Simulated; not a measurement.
Below is a relaxed structure of Cr3Si8Mo. The cell was found from a structure generator's guess, not taken from experiment.

These are results of DFT PBE, scalar-relativistic, plane waves, PAW, not measurements. Cutoff 420 eV, Γ-centred mesh, Gaussian smearing, no spin polarisation.

```yaml
crystal:
  lattice:
    - [2.20881, -3.81811, 0.00000]
    - [2.20881, 3.81811, 0.00000]
    - [0.00000, 0.00000, 8.81598]
  atoms:
    - { symbol: Cr, position: [0.50000, 0.50000, 0.74736] }
    - { symbol: Cr, position: [0.00000, 0.00000, 0.50000] }
    - { symbol: Cr, position: [0.50000, 0.50000, 0.25264] }
    - { symbol: Si, position: [0.66347, 0.33653, 0.00000] }
    - { symbol: Si, position: [0.16446, 0.83554, 0.74453] }
    - { symbol: Si, position: [0.66155, 0.33845, 0.50000] }
    - { symbol: Si, position: [0.16446, 0.83554, 0.25547] }
    - { symbol: Si, position: [0.33653, 0.66347, 0.00000] }
    - { symbol: Si, position: [0.83554, 0.16446, 0.74453] }
    - { symbol: Si, position: [0.33845, 0.66155, 0.50000] }
    - { symbol: Si, position: [0.83554, 0.16446, 0.25547] }
    - { symbol: Mo, position: [0.00000, 0.00000, 0.00000] }
```

Energies over the elements count from the elements' standard structures at the same level, with no fitted energy shifts.

Q: What space group does it have?

A: Cmmm (No. 65). Conventional cell: a = 4.418 Å, b = 7.636 Å, c = 8.816 Å. Cr on a site of symmetry mm2 has 10 Si at 2.51–2.56 Å, 2 Cr at 3.10 Å and 2 Mo at 3.14 Å; Cr on a site of symmetry mmm has 10 Si at 2.49–2.58 Å and 4 Cr at 3.10 Å; around Si on a site of symmetry m2m lie 5 Si at 2.50–2.61 Å, 3 Mo at 2.54–2.57 Å, 2 Cr at 2.55 Å and 4 Si at 3.15 Å; Mo has 10 Si at 2.54–2.58 Å and 4 Cr at 3.14 Å; 2 more sites not described.

Q: How far does it lie from the elements in energy?

A: −0.38 eV/atom. Whether it is stable depends on the other phases of the system, which aren't compared here.

Q: Is it a metal?

A: Yes, bands cross the Fermi level on the 10×10×4 mesh.

The last run used a 10×10×4 mesh (in the run's order of axes) for its 12-atom cell and Gaussian smearing of 0.10 eV. Trial moments died out on the coarse mesh, so the last step has no spin; another magnetic start might hold. A later test with randomly moved atoms came back to the same energy, though modes that don't fit the test's cell weren't probed.

Wall times with 12 atoms in the input, where recorded: PBE single point, 14 s; PBE cell relaxation (2 runs), 44 to 61 s each. They ran on 4 threads of Arm Neoverse V1. Launch command: `dft run input.yaml --threads 4 --pin off --max-ram 8192MiB --backend cpu --events-out ev --progress --plain --runs-dir out`. The times give a sense of scale, and aren't a controlled comparison. The hosts were shared, so the times are rough. The program was a development build.
